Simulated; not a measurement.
## Guessed and relaxed cells of TiCl2

Recipe of this trial structure of TiCl2: species swapped into a sheet modelled on a layer of TaS2, with Cl on the S sites and Ti on the Ta sites. Its size is a rough estimate.

Only a and b repeat, and vacuum parts the sheet from its images along c. Symmetry isn't written into the files.

POSCAR.start

```
Ti Cl
1.0
     3.15734    0.00000    0.00000
    -1.57867    2.73434    0.00000
     0.00000    0.00000   17.00000
Ti Cl
1 2
Direct
  0.00000 0.00000 0.50000
  0.66667 0.33333 0.41268
  0.66667 0.33333 0.58732
```

All numbers below come from DFT PBE, scalar-relativistic, plane waves, PAW. Cutoff 420 eV, Gaussian smearing, Γ-centred meshes. In-plane cell and atoms relax first on a coarse mesh and then on a converged one. The steps can't lower the symmetry of their start. Collinear spin, starting moments Ti 1.0 μB; they died out on the coarse mesh, so the last step has no spin.

POSCAR.end

```
Ti Cl
1.0
     3.27749    0.00000    0.00000
    -1.63874    2.83839    0.00000
     0.00000    0.00000   29.73775
Ti Cl
1 2
Cartesian
  0.0000 0.0000 8.5000
  1.6387 0.9461 6.9175
  1.6387 0.9461 10.0825
```

The symmetry stays p-6m2 (No. 78). The area per atom grows by 7.8 %, from 2.9 to 3.1 Å². The shortest distance goes from 2.35 Å (Ti–Cl) to 2.47 Å (Ti–Cl). The energy falls by about 0.10 eV/atom (the start's value is from the coarse mesh). The program sets the height of the box itself, so the height of the cell differs between start and end.

For TiCl2, the layer group is p-6m2 (No. 78), the in-plane cell is a = 3.277 Å, b = 3.277 Å, γ = 120.0° and the area per atom is 3.10 Å². The thickness between the outermost nuclei is 3.17 Å. The energy over the elements is −1.562 eV/atom and the gap on the 9×9×1 mesh of the 3-atom cell is 0.93 eV.

The zero of energy is the elements' standard structures at the same level (Cl₂ as a molecule); no fitted shifts are applied. It lies below the elements, which doesn't yet make it stable against other compounds or structures.

The last run used Gaussian smearing of 0.02 eV. Kohn–Sham gaps at this level usually fall short of measured ones. A later test with randomly moved atoms came back to the same energy, though modes that don't fit the test's cell weren't probed. In all, the 3 runs took 78 s on 1 thread of Arm Neoverse V2 (shared host).
